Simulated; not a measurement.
Molecular dynamics on a 1×1×1 supercell (4 atoms) of SnGeTe2 (ordering on rocksalt), relaxed with r2SCAN. Forces come from PBE: constant energy and volume (NVE), velocities drawn at 200 K, steps of 3 fs. Classical nuclei, no spin polarisation; a few dozen steps show the first response, not equilibrium. The structure comes from a prototype and may be hypothetical.

```yaml
crystal:
  lattice:
    - [2.1809661044, 1.2591813675, 7.147925825]
    - [-2.1809661044, 1.2591813675, 7.147925825]
    - [0.0, -2.5183627349, 7.147925825]
  atoms:
    - { symbol: Ge, position: [1.0, 0.0, 0.0] }
    - { symbol: Sn, position: [0.5, 0.5, 0.5] }
    - { symbol: Te, position: [0.2557924941, 0.2557924941, 0.2557924941] }
    - { symbol: Te, position: [0.7442075059, 0.7442075059, 0.7442075059] }
kpoints:
  mp_grid: { grid: [4, 4, 4] }
hamiltonian:
  xc: pbe
scf:
  occupations: { method: fermi_dirac, width: 0.02 }
md:
  ensemble: nve
  temperature: 200
  timestep: 3.0
  n_steps: 40
  initial_velocities: maxwell_boltzmann
  seed: 9816
```

Run as `dft run input.yaml --threads 4 --pin off --max-ram 3686MiB --backend cpu --events-out ev --progress --plain --runs-dir out`. Wall time 2.3 min on 4 threads of Intel(R) Xeon(R) Processor @ 2.50GHz (Skylake/Cascade Lake), with other jobs on the host; peak host memory 0.58 GiB.

| step | t (fs) | T (K) | free energy F from step 0 (meV/atom) | kinetic energy (meV/atom) | largest force (eV/Å) |
| --- | --- | --- | --- | --- | --- |
| 0 | 0 | 200 | 0.0 | 19.4 | 0.07 |
| 1 | 3 | 201 | -0.1 | 19.5 | 0.06 |
| 2 | 6 | 201 | -0.1 | 19.5 | 0.06 |
| 3 | 9 | 200 | 0.0 | 19.4 | 0.08 |
| 4 | 12 | 198 | 0.2 | 19.2 | 0.11 |
| 5 | 15 | 195 | 0.5 | 18.9 | 0.13 |
| 6 | 18 | 191 | 0.9 | 18.5 | 0.17 |
| 7 | 21 | 186 | 1.3 | 18.0 | 0.20 |
| 8 | 24 | 180 | 1.9 | 17.5 | 0.23 |
| 9 | 27 | 174 | 2.5 | 16.9 | 0.26 |
| 10 | 30 | 167 | 3.2 | 16.2 | 0.29 |
| 11 | 33 | 159 | 3.9 | 15.5 | 0.32 |
| 12 | 36 | 152 | 4.7 | 14.7 | 0.35 |
| 13 | 39 | 143 | 5.5 | 13.9 | 0.38 |
| 14 | 42 | 135 | 6.3 | 13.1 | 0.41 |
| 15 | 45 | 127 | 7.1 | 12.3 | 0.44 |
| 16 | 48 | 118 | 7.9 | 11.5 | 0.46 |
| 17 | 51 | 110 | 8.7 | 10.7 | 0.49 |
| 18 | 54 | 103 | 9.4 | 10.0 | 0.51 |
| 19 | 57 | 96 | 10.1 | 9.3 | 0.53 |
| 20 | 60 | 90 | 10.7 | 8.7 | 0.55 |
| 21 | 63 | 85 | 11.2 | 8.2 | 0.56 |
| 22 | 66 | 81 | 11.6 | 7.8 | 0.58 |
| 23 | 69 | 78 | 11.8 | 7.6 | 0.59 |
| 24 | 72 | 76 | 12.0 | 7.4 | 0.60 |
| 25 | 75 | 76 | 12.1 | 7.3 | 0.61 |
| 26 | 78 | 76 | 12.0 | 7.4 | 0.61 |
| 27 | 81 | 78 | 11.8 | 7.6 | 0.61 |
| 28 | 84 | 82 | 11.5 | 7.9 | 0.61 |
| 29 | 87 | 87 | 11.0 | 8.4 | 0.61 |
| 30 | 90 | 93 | 10.4 | 9.0 | 0.60 |
| 31 | 93 | 100 | 9.7 | 9.7 | 0.59 |
| 32 | 96 | 108 | 8.9 | 10.5 | 0.58 |
| 33 | 99 | 117 | 8.0 | 11.3 | 0.56 |
| 34 | 102 | 127 | 7.1 | 12.3 | 0.55 |
| 35 | 105 | 137 | 6.1 | 13.3 | 0.54 |
| 36 | 108 | 148 | 5.0 | 14.4 | 0.52 |
| 37 | 111 | 159 | 4.0 | 15.4 | 0.51 |
| 38 | 114 | 170 | 2.9 | 16.5 | 0.49 |
| 39 | 117 | 180 | 1.9 | 17.5 | 0.47 |
| 40 | 120 | 190 | 0.9 | 18.5 | 0.45 |

The temperature starts at 200 K, is lowest at step 25 (76 K, 75 fs) and ends at 190 K. The atoms start on their lattice sites with kinetic energy alone, so much of it first passes into potential energy. The conserved energy stays within 0.01 meV an atom. By the last step the atoms have moved 0.14 Å in the root mean square, the drift of the whole cell taken out, 0.16 Å at most.

Positions (Å) and forces (eV/Å) at step 40:
```
Ge   2.128   1.381   7.211    -0.097  -0.058  -0.010
Sn  -0.074   0.101  10.772     0.172  -0.049   0.006
Te   0.107  -0.094   5.502    -0.322   0.115  -0.301
Te  -0.008  -0.069  15.859     0.246  -0.007   0.305
```
